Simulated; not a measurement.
Ga₄BiN₃ (ordering on zincblende) by several functionals

All numbers come from a plane-wave code. All values are calculated for a non-magnetic cell, which may be hypothetical.

Structure: Ga₄BiN₃, ordered on the zincblende lattice (P-4m2) with 8 atoms a cell, at its r2SCAN minimum. The symmetry is P-4m2 (No. 115, tetragonal); a = 3.180 Å, c = 12.349 Å in the conventional setting, 15.61 Å³ an atom. N has 4 Ga at 1.95–1.97 Å; Ga has 4 N at 1.95 Å; N has 4 Ga at 1.95 Å; Ga has 2 N at 1.97 Å and 2 Bi at 3.19 Å; Bi has 4 Bi at 3.18 Å and 4 Ga at 3.19 Å.

Relaxed lattice by functional, symmetry kept:

| functional | k mesh | a (Å) | c (Å) | volume (Å³/atom) |
| --- | --- | --- | --- | --- |
| PBE | 8×8×4 | 3.222 | 12.425 | 16.12 |
| r2SCAN | 8×8×2 | 3.180 | 12.349 | 15.61 |

On this one geometry the levels give:

| level | k mesh | gap (eV) | kind | edges | least direct gap (eV) |
| --- | --- | --- | --- | --- | --- |
| PBE | 8×8×2 | none (overlap 1.91) | – | – | – |
| PBE+SOC | 8×8×2 | none (overlap 1.33) | – | – | – |
| r2SCAN | 8×8×2 | none (overlap 2.00) | – | – | – |

All runs use a smearing of 0.02 eV.
Wave cutoffs: 420 eV, 500 eV (r2SCAN).
Points off the special ones are mesh points or PBE's searched band edges, reused at the other levels.

With r2SCAN the bands overlap by 2.00 eV (counted from 1, band 41 peaks at M–Γ (0.75 of the way from M) and band 42 bottoms out at M): no gap. PBE+SOC gives no gap: the lowest nominally empty band dips 1.33 eV below the top of the last filled one (its bottom at M, the top at Γ), so the cell is a metal or semimetal at this level.

No level opens a gap, but no hybrid is among them, and semilocal functionals can close a real gap.

Only the levels marked +SOC include spin-orbit coupling.

Time and hardware: 5 timed runs behind this (inputs of 8 atoms) took 15 s to 3.1 min of wall time each (median 23 s), on 2 threads of AMD EPYC 7R13 (Zen 3), plus one NVIDIA H100 GPU for one of the runs. For example: PBE band structure, 15 s on 2 threads; r2SCAN single point, 16 s on 2 threads; r2SCAN relaxation, 77 s on 2 threads; PBE relaxation, 3.1 min on 2 threads. The times give a sense of scale, and aren't a controlled comparison. The hosts were shared with other jobs. The program was a development build.
